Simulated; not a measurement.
Computed with DFT PBE, scalar-relativistic, plane waves, PAW. All cells share a 420 eV cutoff and Γ-centred k meshes spaced at most about 0.3 Å⁻¹ (about 0.25 or finer for metals, 2π included). No spin polarisation.

Each guess is relaxed in cell and atoms at zero pressure, on a coarse mesh first where it starts far from rest and then on a converged one. The steps can't lower the symmetry of the start, but it can rise. Energies are static (0 K, no zero-point motion).

Two unrelaxed guesses for TePtSe3:

A.

```cif
data_structure
_symmetry_space_group_name_H-M 'Pm-3m'
_symmetry_Int_Tables_number 221
_cell_length_a 5.1320
_cell_length_b 5.1320
_cell_length_c 5.1320
_cell_angle_alpha 90.000
_cell_angle_beta 90.000
_cell_angle_gamma 90.000
_cell_volume 135.16
loop_
_atom_site_label
_atom_site_type_symbol
_atom_site_symmetry_multiplicity
_atom_site_Wyckoff_symbol
_atom_site_fract_x
_atom_site_fract_y
_atom_site_fract_z
_atom_site_occupancy
Te1 Te 1 a 0.00000 0.00000 0.00000 1
Pt1 Pt 1 b 0.50000 0.50000 0.50000 1
Se1 Se 3 c 0.00000 0.50000 0.50000 1
```

B.

```cif
data_structure
_symmetry_space_group_name_H-M 'R32:H'
_symmetry_Int_Tables_number 155
_cell_length_a 7.2241
_cell_length_b 7.2241
_cell_length_c 8.6152
_cell_angle_alpha 90.000
_cell_angle_beta 90.000
_cell_angle_gamma 120.000
_cell_volume 389.37
loop_
_atom_site_label
_atom_site_type_symbol
_atom_site_symmetry_multiplicity
_atom_site_Wyckoff_symbol
_atom_site_fract_x
_atom_site_fract_y
_atom_site_fract_z
_atom_site_occupancy
Te1 Te 3 b 0.00000 0.00000 0.50000 1
Pt1 Pt 3 a 0.00000 0.00000 0.00000 1
Se1 Se 9 e 0.57803 0.57803 0.50000 1
```

Question: Do they relax into the same structure? If not, which is lower?

Answer: No. B ends lower, by 181 meV/atom. A: Pm-3m at 27.0 Å³/atom → Pm-3m (cubic perovskite type) at 24.5 Å³/atom; B: R32 at 26.0 Å³/atom → R32 at 25.2 Å³/atom. Counting Se atoms around Pt and Te (those within 1.25 times the shortest such distance or 1.15 times the sum of covalent radii; the shortest distance is added where it is long for a bond), the end of A has Te 12 from 3.5 Å, Pt 6 and the end of B has Te 3, Pt 6. End of A. Conventional cell: a = 4.969 Å. Te is surrounded by 12 Se at 3.51 Å; around Pt lie 6 Se at 2.48 Å; Se has 2 Pt at 2.48 Å, 4 Te at 3.51 Å and 8 Se at 3.51 Å. End of B. Conventional cell: a = 6.541 Å, c = 10.198 Å. Te is surrounded by 3 Se at 2.72 Å; around Pt lie 6 Se at 2.60 Å; around Se lie 2 Pt at 2.60 Å and 1 Te at 2.72 Å.

Ends held by symmetry can be saddle points. Neither end is the lowest form computed: that has space group P4mm (No. 99) and lies 8 meV/atom below the better end. Even the lowest of the cells shown lies +0.21 eV/atom against the elements. Spin–orbit coupling, which can matter for Pt and Te, is left out. Some structure types and database cells were kept out of the candidates from the start, so a known form may be missing.
